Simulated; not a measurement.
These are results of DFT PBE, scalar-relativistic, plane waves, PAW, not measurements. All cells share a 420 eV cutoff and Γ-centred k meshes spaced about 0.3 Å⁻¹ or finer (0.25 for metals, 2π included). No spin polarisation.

These are static total energies at zero pressure.

Two forms of BiO were relaxed alike.

A.

```cif
data_structure
_symmetry_space_group_name_H-M 'I4/mmm'
_symmetry_Int_Tables_number 139
_cell_length_a 3.4470
_cell_length_b 3.4470
_cell_length_c 13.9556
_cell_angle_alpha 90.000
_cell_angle_beta 90.000
_cell_angle_gamma 90.000
_cell_volume 165.82
loop_
_atom_site_label
_atom_site_type_symbol
_atom_site_symmetry_multiplicity
_atom_site_Wyckoff_symbol
_atom_site_fract_x
_atom_site_fract_y
_atom_site_fract_z
_atom_site_occupancy
Bi1 Bi 4 e 0.50000 0.50000 0.38715 1
O1 O 4 e 0.50000 0.50000 0.11606 1
```

B.

```cif
data_structure
_symmetry_space_group_name_H-M 'Pnnm'
_symmetry_Int_Tables_number 58
_cell_length_a 3.3773
_cell_length_b 12.0700
_cell_length_c 3.8911
_cell_angle_alpha 90.000
_cell_angle_beta 90.000
_cell_angle_gamma 90.000
_cell_volume 158.62
loop_
_atom_site_label
_atom_site_type_symbol
_atom_site_symmetry_multiplicity
_atom_site_Wyckoff_symbol
_atom_site_fract_x
_atom_site_fract_y
_atom_site_fract_z
_atom_site_occupancy
Bi1 Bi 4 g 0.24750 0.63105 0.50000 1
O1 O 4 g 0.41255 0.82717 0.50000 1
```

Question: Which is lower in energy, and by how much?

Answer: They are level within the accuracy (under 1 meV/atom apart). A has space group I4/mmm (No. 139), 20.7 Å³/atom and no gap on its mesh; B has space group Pnnm (No. 58), 19.8 Å³/atom and no gap. Counting O atoms around Bi (those within 1.25 times the shortest such distance or 1.15 times the sum of covalent radii, 1.27 where that leaves under three), A has Bi 4 and B has Bi 3. Both come from trial cells of a structure search, whose lowest cell (P-3m1, 21.5 Å³/atom) lies 114 meV/atom below the lower of the two.

For metals, differences of a few meV/atom aren't resolved. No dispersion correction is applied, so the spacing and binding between layers, chains or molecules are poorly described (I4/mmm), and this can change margins and order among such cells. Spin–orbit coupling, which can matter for Bi, is left out. Cells relaxed within their symmetry can be saddle points. Some types were kept out of the candidates beforehand, so the set may lack a known form.

Run times: 3 of the runs behind this (PBE cell relaxation; inputs of 4 to 12 atoms) took 63 s to 17 min of wall time each, on one thread of Arm Neoverse V1. Launch command: `dft run input.yaml --threads 1 --pin off --max-ram 2560MiB --backend cpu --events-out ev --progress --plain --runs-dir out`. The hosts were shared, so the times are rough. The program was a development build.
